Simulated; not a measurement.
**Al6Ni5Pt: stable or not**

It was reached by relaxing an invented guess, and it needn't be the stable form of this composition.

These are results of DFT PBE, scalar-relativistic, plane waves, PAW, not measurements. Plane waves to 420 eV, a 12×12×4 mesh through Γ for the 12-atom cell and 0.10 eV Gaussian smearing; no spin polarisation.

```
Al Ni Pt
1.0
     2.92015    0.00000    0.00000
     0.00000    2.92015    0.00000
     0.00000    0.00000   17.67121
Al Ni Pt
6 5 1
Direct
  0.00000 0.00000 0.74268
  0.00000 0.00000 0.90443
  0.00000 0.00000 0.09557
  0.00000 0.00000 0.25732
  0.00000 0.00000 0.41922
  0.00000 0.00000 0.58078
  0.50000 0.50000 0.82374
  0.50000 0.50000 0.17626
  0.50000 0.50000 0.33859
  0.50000 0.50000 0.50000
  0.50000 0.50000 0.66141
  0.50000 0.50000 0.00000
```

The zero of energy is the elements' standard structures at the same level; no fitted shifts are applied.

Problem. These tests were run: energy against the elements; random kick, then relaxation without symmetry; phonons at Γ. What do they show?

Solution.

```csv
test,result
energy against the elements,−0.69 eV/atom
"random kick, then relaxation without symmetry",returns
phonons at Γ,lowest optical mode 58 cm⁻¹
```

It fails none of these tests. Whether a mixture of other phases lies lower isn't tested here. Phonons away from Γ weren't computed.

Spin–orbit coupling, which can matter for Pt, is left out. Trial moments died out on the coarse mesh, so the last step has no spin; another magnetic start might hold. The kick test ran on a coarse mesh. The run for the phonons used a 12×12×4 k mesh and Fermi–Dirac smearing of 0.15 eV.

Wall times, where recorded: PBE single point (12 atoms), 28 s; PBE cell relaxation (2 runs, 12 atoms), 1.7 to 3.2 min each; PBE phonon run, 36 min. They ran on 4 threads of Intel Xeon at 2.5 GHz (Skylake/Cascade Lake). Launch command: `dft run input.yaml --threads 4 --pin off --max-ram 8192MiB --backend cpu --events-out ev --progress --plain --runs-dir out`. The times give a sense of scale, and aren't a controlled comparison. The hosts were shared with other jobs. The program was a development build.
